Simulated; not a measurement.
A crystal relaxed with r2SCAN in a PAW code has space group P3m1 (No. 156) and a = 3.388 Å, c = 10.091 Å.

```json
{"atom": "Xx", "site": "1b", "x": "0.3333", "y": "0.6667", "z": "0.0222"}
{"atom": "Sc", "site": "1b", "x": "0.3333", "y": "0.6667", "z": "0.4895"}
{"atom": "Sc", "site": "1c", "x": "0.6667", "y": "0.3333", "z": "0.2137"}
{"atom": "Sc", "site": "1c", "x": "0.6667", "y": "0.3333", "z": "0.7661"}
{"atom": "N", "site": "1b", "x": "0.3333", "y": "0.6667", "z": "0.1629"}
{"atom": "N", "site": "1b", "x": "0.3333", "y": "0.6667", "z": "0.6970"}
{"atom": "N", "site": "1c", "x": "0.6667", "y": "0.3333", "z": "0.4226"}
{"atom": "N", "site": "1c", "x": "0.6667", "y": "0.3333", "z": "0.9761"}
```

With r2SCAN the valence top lies at H and the conduction bottom at Γ, 2.09 eV higher; the smallest vertical gap, at Γ, is 2.42 eV. The HSE06 gap is indirect, 2.85 eV (L to Γ), below the direct gap of 3.05 eV at Γ. Meshes: r2SCAN 12×12×4, HSE06 6×6×2. r2SCAN's ε∞ is 6.7 along x and y, 6.0 along z.

Task: Which element is Xx?
A. Ga
B. B
C. Tl
D. Al

Result: B. Xx is B: an ordered 8-atom cell of Sc₃BN₄ on the wurtzite lattice (P3m1) (it has left that coordination). B is surrounded by 4 N at 1.42–2.01 Å; Sc is surrounded by 4 N at 2.07–2.09 Å; Sc is surrounded by 5 N at 2.02–2.40 Å; Sc is surrounded by 4 N at 2.08–2.12 Å; N is surrounded by 1 B at 1.42 Å and 3 Sc at 2.02 Å; N is surrounded by 4 Sc at 2.08–2.09 Å; N is surrounded by 4 Sc at 2.07–2.11 Å; N is surrounded by 3 B at 2.01 Å and 2 Sc at 2.12–2.40 Å.

Spin-unpolarised throughout. Whether this structure exists isn't addressed.

The meshes of the hybrids are coarse, so their gaps aren't converged to the digits shown.

Cost: 7 timed runs behind this (inputs of 8 atoms) needed 3 to 52 s of wall time each (median 17 s), on 4 threads of AMD EPYC 9B45 (Zen 5). For example: r2SCAN single point, 5.4 s; r2SCAN relaxation, 17 s; HSE06 single point, 37 s. Launch command: `dft run input.yaml --threads 4 --pin off --max-ram 6451MiB --backend cpu --events-out ev --progress --plain --runs-dir out`. This isn't a like-for-like benchmark. The hosts were shared, and the program was a development build.
